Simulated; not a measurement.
Input

```yaml
crystal:
  lattice:
    - [-2.166857419, 2.166857419, 2.166857419]
    - [2.166857419, -2.166857419, 2.166857419]
    - [2.166857419, 2.166857419, -2.166857419]
  atoms:
    - { symbol: La, position: [0.0, 0.0, 0.0] }
hamiltonian:
  xc: blyp
  pseudopotentials:
    kind: paw
    paw:
      La: "pseudopotentials/La.paw"
basis:
  ecutwfc: 420
  fft_grid_basis: typed
kpoints:
  mp_grid: { grid: [17, 17, 17], shift: [0, 0, 0] }
magnetization:
  spin_polarized: false
scf:
  occupations: { method: fermi_dirac, width: 0.1 }
```

Output

```
Engine: dft, aarch64-unknown-linux-gnu
Pseudopotentials: kind: paw
Pseudopotential: La, paw, valence charge 11, recommended cutoff 420 eV (normal) 
Functional definition: BLYP
  parameter beta = 0.0042
  parameter a = 0.04918
  parameter b = 0.132
  parameter c = 0.2533
  parameter d = 0.349
  exchange = b88_x(beta = beta)
  correlation = lyp_c(a = a, b = b, c = c, d = d)
Crystal: 1 atoms, lattice volume = 40.696 Å³
Basis set: ecut = 420 eV, 791 PW (Γ), exchange–correlation on 54×54×54 points (8 copies of the dense FFT grid, shifted against one another)
Bands: 10, of which v1, the nominal top of the filled ones, is band 6 counted from 1 (5 counted from 0)
Symmetry: 48 space group operations
Space group: Im-3m (ITA 229), of the structure as read, at distance tolerance 3.4e-5 Å
k-points: 165 of 4913
Non-local potential: La, projectors of the file, l = 0: 3, l = 1: 2, l = 2: 2, l = 3: 3
PAW form: soft (Blöchl's): semilocal exchange-correlation on the pseudo side does not see the compensation charge
PAW frozen core: La, regenerated for the run's functional, and the local potential with it (the file was generated under x = pbe(κ = 0.804, μ = 0.2195149727645171), c = pbe(β = 0.06672455060314922))
PAW one-centre angular grid: La, 590 points (default); XC on 64 Gauss nodes
Initial density: superposition of atomic densities (neutral atoms: chi_scale 0, normalization atom), corrected by the library's trained network
Initial wavefunctions: pseudopotential atomic-orbital guess
Functional: x = b88, c = lyp
SCF iter   1: F=—  HF=-6268.885688 eV  |F-HF|=—  |Δ(HF+E_count)|=         —  Δρ=3.37e-3  dr2=6.93e-3  ethr=1.77e-3  ⟨swp⟩=3.8  Hψ=7465  notcnv=0
SCF iter   2: F=—  HF=-6268.886634 eV  |F-HF|=—  |Δ(HF+E_count)|=   9.46e-4  Δρ=2.03e-3  dr2=2.40e-3  ethr=6.30e-5  ⟨swp⟩=2.7  Hψ=4441  notcnv=0
SCF iter   3: F=—  HF=-6268.888212 eV  |F-HF|=—  |Δ(HF+E_count)|=   1.58e-3  Δρ=6.57e-4  dr2=2.04e-4  ethr=2.18e-5  ⟨swp⟩=2.9  Hψ=2798  notcnv=0
SCF iter   4: F=—  HF=-6268.888429 eV  |F-HF|=—  |Δ(HF+E_count)|=   2.17e-4  Δρ=9.04e-5  dr2=3.50e-6  ethr=1.85e-6  ⟨swp⟩=2.5  Hψ=2635  notcnv=0
SCF iter   5: F=—  HF=-6268.888425 eV  |F-HF|=—  |Δ(HF+E_count)|=   4.13e-6  Δρ=2.24e-5  dr2=1.77e-7  ethr=3.19e-8  ⟨swp⟩=2.0  Hψ=2658  notcnv=0
SCF iter   6: F=-6268.888425 eV  HF=-6268.888425 eV  |F-HF|=1.03e-8  |Δ(HF+E_count)|=   2.27e-7  Δρ=5.71e-6  dr2=1.03e-8  ethr=9.09e-10  ⟨swp⟩=2.0  Hψ=3258  notcnv=0
SCF 1 converged in 6 iterations: F = -6268.888425 eV  dr2 = 1.03e-8
SCF converged after 6 iterations
Free energy (F): -6268.888425 eV
Harris-Foulkes:  -6268.888425 eV  (|F-HF|=1.03e-8)
Internal energy: -6268.795961 eV  (E = F + TS)
E sigma→0 (E₀):  -6268.842193 eV
Entropy (-TS):   -0.092464 eV (-92.464 meV/atom)
Fermi energy:    10.437036 eV
--- Per-component energies (eV) ---
  E_band       = -54.016951
  E_kinetic    = 191.914292
  E_local      = -365.956902  (includes V_loc(G=0)·N_el)
  E_nonlocal   = 94.717851
  E_hartree    = 115.594261
  E_xc         = -135.733637
  E_vxc        = -143.215578  (∫ρ·V_xc dr)
  E_paw        = -5437.848207  (= ΣΔE_a)
  E_vpaw       = -62.665728  (= ΣTr[D̂ρ^β])
  E_aug_tail   = -0.000000  (compensation charges beyond the density's cutoff)
  E_ewald      = -731.571468
  E_core_change = 0.087850  (= ΣΔE_core)
  E_smearing   = -0.092464  (= −TS)
  E_closure    = -0.000000  (closes the sum)
  Σ components = -6268.888425   (vs F -6268.888425, Δ=0.00e0)
```

Time and hardware: the run behind this needed 2.9 s of wall time on 2 threads (processor not recorded). The program was a development build.
